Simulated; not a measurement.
These are results of DFT PBE, scalar-relativistic, plane waves, PAW, not measurements. All cells share a 420 eV cutoff and Γ-centred k meshes spaced about 0.3 Å⁻¹ or finer (0.25 for metals, 2π included). Collinear spin in cells that started with moments and kept them past the coarse steps, no spin elsewhere.

All energies are static (0 K, no zero-point motion). All come from trial cells, and lower structures may exist.

Task: These unrelaxed guesses for FeRe₂Ge₂P are each relaxed within their symmetry. Order them by the energy at which they end, lowest first.
A.

Space group P4mm (No. 99). a = 3.889 Å, b = 3.889 Å, c = 6.857 Å, α = 90.00°, β = 90.00°, γ = 90.00°
| atom | site | symmetry | x | y | z |
| --- | --- | --- | --- | --- | --- |
| Fe | 1b | 4mm | 0.5000 | 0.5000 | 0.0000 |
| Re | 2c | 2mm. | 0.0000 | 0.5000 | 0.7009 |
| Ge | 2c | 2mm. | 0.0000 | 0.5000 | 0.2991 |
| P | 1a | 4mm | 0.0000 | 0.0000 | 0.5000 |

B.

Space group P4mm (No. 99). a = 3.791 Å, b = 3.791 Å, c = 8.626 Å, α = 90.00°, β = 90.00°, γ = 90.00°
```csv
atom,site,symmetry,x,y,z
Fe,1b,4mm,0.5000,0.5000,0.1033
Re,2c,2mm.,0.5000,0.0000,0.7557
Ge,1a,4mm,0.0000,0.0000,0.2263
Ge,1a,4mm,0.0000,0.0000,0.7055
P,1b,4mm,0.5000,0.5000,0.7063
```

C.

Space group P-4m2 (No. 115). a = 4.024 Å, b = 4.024 Å, c = 6.816 Å, α = 90.00°, β = 90.00°, γ = 90.00°
```tsv
atom	site	symmetry	x	y	z
Fe	1a	-4m2	0.0000	0.0000	0.0000
Re	2g	2mm.	0.5000	0.0000	0.8328
Ge	2g	2mm.	0.5000	0.0000	0.3183
P	1b	-4m2	0.5000	0.5000	0.0000
```

Result: C (ends in P-4m2, 0 meV/atom), B (ends in P4mm, 134 meV/atom), A (ends in P4mm, 196 meV/atom).

These runs have no spin–orbit coupling, which can matter for Re. The magnetic state reached may not be the lowest. Cells relaxed within their symmetry can be saddle points. Some structure types and database cells were kept out of the candidates from the start, so a known form may be missing.

Cost: 6 of the runs behind this (inputs of 6 atoms; 1 unconverged or failed) lasted 3.9 to 7.5 min of wall time each (median 6.1 min), on one thread of Arm Neoverse V2. Launch command: `dft run input.yaml --threads 1 --pin off --max-ram 2560MiB --backend cpu --events-out ev --progress --plain --runs-dir out`. The hosts were shared, so the times are rough. The program was a development build.
